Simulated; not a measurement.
## Two states of CuPAuCl

```
CELL_PARAMETERS angstrom
4.06883 0.00000 0.00000
-0.14756 4.11486 0.00000
0.00000 0.00000 24.69235
ATOMIC_POSITIONS crystal
Cl 0.24077 0.25838 0.40735
Cl 0.76996 0.77179 0.65576
Cu 0.73138 0.29723 0.53855
Cu 0.24835 0.77488 0.52997
P 0.25267 0.25081 0.61209
P 0.76197 0.78361 0.46708
Au 0.72142 0.28579 0.34424
Au 0.19756 0.79352 0.35104
```

Level: r2SCAN, with U_eff = 5.7 eV on Cu d (atomic projectors), dipole correction along c with an applied field of -0.016 V/Å; 500 eV; 5×5×1 Γ-centred mesh; fermi-dirac occupations (width 0.1 eV); the program, fixed geometry.

State A: no moments (no spin polarisation). State B: P5 up (collinear spin).

Problem. Compare the two self-consistent states.

Solution. State B is lower by 2.3 meV an atom at zero smearing; in free energy at this smearing B lies -0.9 meV an atom from A. So small a gap isn't resolved on this mesh where a state is a metal.

| state | free energy (meV/atom) | largest moment in a small sphere (μB) | net moment (μB/cell) | gap on mesh (eV) | pressure (GPa) | largest force (eV/Å) |
| --- | --- | --- | --- | --- | --- | --- |
| A | 0.9 | 0.00 | 0.00 | metal | -2.9 | 2.70 |
| B | 0.0 | 0.30 | 0.77 | metal | -2.8 | 2.72 |

Origin: a slab in vacuum, so it need not be a known compound. Caveats: the exchange-correlation potential is rough where the density is thin; the k mesh is coarse if the cell is a metal; atoms or cell far from equilibrium; stress is the mean over slab and vacuum; many states at the Fermi level without spin polarisation, so a magnetic state may lie lower.

Run times: of two timed runs behind this (inputs of 8 atoms), the shorter took 2 min of wall time and the longer 10 min, on one thread (processor not recorded). The program was a development build.
